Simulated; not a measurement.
input.yaml

```yaml
crystal:
  lattice:
    - [4.0426087183, 0.0, 0.0]
    - [-2.0213043592, 3.5010018476, 0.0]
    - [0.0, 0.0, 32.0]
  atoms:
    - { symbol: Ge, position: [0.3333333333, 0.6666666667, 0.51159497] }
    - { symbol: Ge, position: [0.6666666667, 0.3333333333, 0.48840503] }
    - { symbol: H, position: [0.3333333333, 0.6666666667, 0.5600382503] }
    - { symbol: H, position: [0.6666666667, 0.3333333333, 0.4399617497] }
  periodic: [true, true, false]
basis:
  ecutwfc: 420
kpoints:
  mp_grid: { grid: [9, 9, 1] }
  band_path:
    path:
      - [0, 0, 0]
      - [0.5, 0, 0]
      - [0.333333333333, 0.333333333333, 0]
      - [0, 0, 0]
    npoints: 16
hamiltonian:
  xc: pbe
  dispersion: d3bj
scf:
  occupations: { method: gaussian, width: 0.02 }
output:
  forces: true
  stress: true
  eigenvalues: true
  populations: true
magnetization:
  noncollinear: true
  spin_orbit: true
```

It can be run as
```bash
dft run input.yaml --threads 1 --pin off --backend cpu --events-out ev --progress --plain --runs-dir out  # memory cap (--max-ram) not shown
```

Method: DFT PBE+D3(BJ), spin-orbit coupling, plane waves, PAW.

Part of what the program printed, abridged:

```
Pseudopotentials: kind: paw_fr
Pseudopotential: Ge, paw_fr, valence charge 14, recommended cutoff 420 eV (normal)#standard-fr
Pseudopotential: H, paw_fr, valence charge 1, recommended cutoff 420 eV (normal)#standard-fr
Functional definition: PBE
non-collinear run that drives no moment, with spin-orbit: no starting moment large enough to seed its density (crystal.atoms[].spin), no starting occupations that ask for one, no magnetisation constraint and no magnetic field, so the semilocal B_xc is pinned to zero
Crystal: 4 atoms, lattice volume = 452.902 Å³
Basis set: ecut = 420 eV, 8879 PW (Γ), exchange–correlation on 60×60×432 points (8 copies of the dense FFT grid, shifted against one another)
Bands: 38, of which v1, the nominal top of the filled ones, is band 30 counted from 1 (29 counted from 0)
Symmetry: 12 space group operations + 12 with time reversal
Magnetic group: BNS 164.86 (UNI 1316), of the structure as read, at distance tolerance 7.7e-5 Å
k-points: 12 of 81
Projection manifold: j_resolved (fully-relativistic pseudo-atomic orbitals)
Initial density: superposition of atomic densities (neutral atoms: chi_scale 0, normalization atom)
Initial wavefunctions: pseudopotential atomic-orbital guess
Functional: x = pbe(κ = 0.804, μ = 0.21951497), c = pbe(β = 0.06672455)
SCF iter   1: F=—  HF=-8622.380057 eV  |F-HF|=—  |Δ(HF+E_count)|=         —  Δρ=2.14e-2  dr2=1.80e0  dr2_m=0.00e0 (ungated) ethr=3.10e-3  |M|=0.00e0 ∫|m|=0.00e0 μB  |m|>n=0.0e0 m-floor=0.0e0 τ_xc=0.0e0  β_m=0.30  ⟨swp⟩=13.1  Hψ=1458  notcnv=0
SCF iter   2: F=—  HF=-8622.038345 eV  |F-HF|=—  |Δ(HF+E_count)|=   3.42e-1  Δρ=1.33e-2  dr2=6.94e-1  dr2_m=0.00e0 (ungated) ethr=3.10e-3  |M|=0.00e0 ∫|m|=0.00e0 μB  |m|>n=0.0e0 m-floor=0.0e0 τ_xc=0.0e0  β_m=0.54  ⟨swp⟩=2.3  Hψ=345  notcnv=0  defer=20
SCF iter   3: F=—  HF=-8621.844229 eV  |F-HF|=—  |Δ(HF+E_count)|=   1.94e-1  Δρ=1.27e-3  dr2=3.40e-3  dr2_m=0.00e0 (ungated) ethr=2.31e-3  |M|=0.00e0 ∫|m|=0.00e0 μB  |m|>n=0.0e0 m-floor=0.0e0 τ_xc=0.0e0  β_m=0.55  ⟨swp⟩=3.9  Hψ=375  notcnv=0  defer=28
SCF iter   4: F=—  HF=-8621.841698 eV  |F-HF|=—  |Δ(HF+E_count)|=   2.53e-3  Δρ=5.12e-4  dr2=4.24e-4  dr2_m=0.00e0 (ungated) ethr=1.13e-5  |M|=0.00e0 ∫|m|=0.00e0 μB  |m|>n=0.0e0 m-floor=0.0e0 τ_xc=0.0e0  β_m=0.66  ⟨swp⟩=4.7  Hψ=599  notcnv=0  defer=28
SCF iter   5: F=—  HF=-8621.841919 eV  |F-HF|=—  |Δ(HF+E_count)|=   2.21e-4  Δρ=4.85e-5  dr2=4.70e-6  dr2_m=0.00e0 (ungated) ethr=1.41e-6  |M|=0.00e0 ∫|m|=0.00e0 μB  |m|>n=0.0e0 m-floor=0.0e0 τ_xc=0.0e0  β_m=0.71  ⟨swp⟩=2.2  Hψ=271  notcnv=0  defer=28
SCF iter   6: F=—  HF=-8621.841951 eV  |F-HF|=—  |Δ(HF+E_count)|=   3.19e-5  Δρ=8.11e-6  dr2=2.04e-7  dr2_m=0.00e0 (ungated) ethr=1.57e-8  |M|=0.00e0 ∫|m|=0.00e0 μB  |m|>n=0.0e0 m-floor=0.0e0 τ_xc=0.0e0  β_m=0.82  ⟨swp⟩=2.8  Hψ=432  notcnv=0  defer=28
SCF iter   7: F=-8621.841951 eV  HF=-8621.841951 eV  |F-HF|=1.21e-8  |Δ(HF+E_count)|=   7.66e-8  Δρ=2.00e-6  dr2=1.13e-8  dr2_m=0.00e0 (ungated) ethr=3.33e-10  |M|=0.00e0 ∫|m|=0.00e0 μB  |m|>n=0.0e0 m-floor=0.0e0 τ_xc=0.0e0  ⟨swp⟩=21.6  Hψ=1550  notcnv=0
SCF 1 converged in 7 iterations: F = -8621.841951 eV  dr2 = 1.13e-8
SCF converged after 7 iterations
Magnetization: |M| = 0.0000 μB, M = (+0.0000, +0.0000, +0.0000) μB
Absolute magnetization: 0.0000 μB (∫|m|)
  site 0: m = (+0.0000, +0.0000, +0.0000) μB, |m| = 0.0000 μB  (R = 0.64 Å)
  site 1: m = (+0.0000, +0.0000, +0.0000) μB, |m| = 0.0000 μB  (R = 0.64 Å)
  site 2: m = (+0.0000, +0.0000, +0.0000) μB, |m| = 0.0000 μB  (R = 0.64 Å)
  site 3: m = (+0.0000, +0.0000, +0.0000) μB, |m| = 0.0000 μB  (R = 0.64 Å)
Free energy (F): -8621.841951 eV
Harris-Foulkes:  -8621.841951 eV  (|F-HF|=1.21e-8)
Internal energy: -8621.841951 eV  (E = F + TS)
E sigma→0 (E₀):  -8621.841951 eV
Fermi energy:    -4.289225 eV
--- Per-component energies (eV) ---
  E_band       = -672.925186
  E_kinetic    = 248.440533
  E_local      = -46111.420226  (includes V_loc(G=0)·N_el)
  E_nonlocal   = 842.125123
  E_hartree    = 22564.693851
  E_xc         = -167.927902
  E_vxc        = -150.799827  (∫ρ·V_xc dr)
  E_paw        = -4043.113354  (= ΣΔE_a)
  E_vpaw       = -630.666073  (= ΣTr[D̂ρ^β])
  E_aug_tail   = -0.002009  (compensation charges beyond the density's cutoff)
  E_ewald      = 18045.698393
  E_disp       = -0.336360  (pairwise vdW)
  E_smearing   =  0.000000  (= −TS)
--- Forces (eV/Å), atoms counted from 1 ---
  atom   1  Ge     0.00000000     0.00000000     0.00063223
  atom   2  Ge     0.00000000     0.00000000    -0.00063223
  atom   3  H      0.00000000     0.00000000    -0.00201945
  atom   4  H      0.00000000     0.00000000     0.00201945
--- 2D stress c σ (N/m, compression-positive) ---
       -0.005391       0.000000       0.000000
        0.000000      -0.005391       0.000000
        0.000000       0.000000       0.000000
  P = ½ c Tr σ = -0.0054 N/m
--- Band table (eV; the first three rows and the last of 12) ---
  k-point 0: bands = ["-29.1762", "-29.1762", "-29.1239", "-29.1239", "-29.1018", "-29.1018", "-29.0995", "-29.0995", "-28.6388", "-28.6388", "-28.5670", "-28.5670", "-28.4967", "-28.4967", "-28.4853", "-28.4853", "-28.4795", "-28.4795", "-28.4411", "-28.4411", "-16.0407", "-16.0407", "-11.1319", "-11.1319", "-7.3966", "-7.3966", "-4.9867", "-4.9867", "-4.7976", "-4.7976", "-3.7808", "-3.7808", "-1.1216 (-1.1216°)", "-1.1216 (-1.1216°)", "-0.7988", "-0.7988", "-0.6797", "-0.6797"]
  k-point 1: bands = ["-29.1754", "-29.1754", "-29.1272", "-29.1272", "-29.1008", "-29.1008", "-29.0986", "-29.0986", "-28.6347", "-28.6347", "-28.5675", "-28.5675", "-28.5024", "-28.5024", "-28.4949", "-28.4949", "-28.4658", "-28.4658", "-28.4412", "-28.4412", "-15.9135", "-15.9135", "-11.1422", "-11.1422", "-7.4058", "-7.4058", "-6.1665", "-6.1665", "-5.1546", "-5.1546", "-2.6940", "-2.6940", "-1.0202 (-1.0202°)", "-1.0202 (-1.0202°)", "-0.9441", "-0.9441", "-0.2811", "-0.2811"]
  k-point 2: bands = ["-29.1730", "-29.1730", "-29.1340", "-29.1340", "-29.1015", "-29.1015", "-29.0951", "-29.0951", "-28.6238", "-28.6238", "-28.5692", "-28.5692", "-28.5211", "-28.5211", "-28.4908", "-28.4908", "-28.4560", "-28.4560", "-28.4404", "-28.4404", "-15.5398", "-15.5398", "-11.2683", "-11.2683", "-7.6061", "-7.6061", "-7.3939", "-7.3939", "-5.6782", "-5.6782", "-2.5251", "-2.5251", "-0.6887 (-0.6887°)", "-0.6887 (-0.6887°)", "-0.4971", "-0.4971", "0.5893", "0.5893"]
  k-point 11: bands = ["-29.1697", "-29.1697", "-29.1408", "-29.1408", "-29.1140", "-29.1140", "-29.0823", "-29.0823", "-28.5982", "-28.5982", "-28.5700", "-28.5700", "-28.5424", "-28.5424", "-28.4883", "-28.4883", "-28.4740", "-28.4740", "-28.4170", "-28.4170", "-13.3227", "-13.3227", "-13.3082", "-13.3082", "-8.1611", "-8.1611", "-7.9692", "-7.9692", "-7.9352", "-7.9352", "-0.5683", "-0.5683", "-0.3499", "-0.3499", "-0.3255", "-0.3255", "1.8953", "1.8953"]
  ° read free of the cell's end (the report's vacuum.weakly_bound_levels)
--- Löwdin populations: 4 sites ---
  site symbol q [e]
     0     Ge     13.9105
     1     Ge     13.9105
     2      H      1.0311
     3      H      1.0311
  spilling = 0.003889 (of n_electrons = 30.000000)
```

The run converged.

Timing: the PBE+D3(BJ) single point with spin-orbit coupling behind this (4 atoms in its input) took 2.5 min (wall time) on one thread (processor not recorded). The program was a development build.
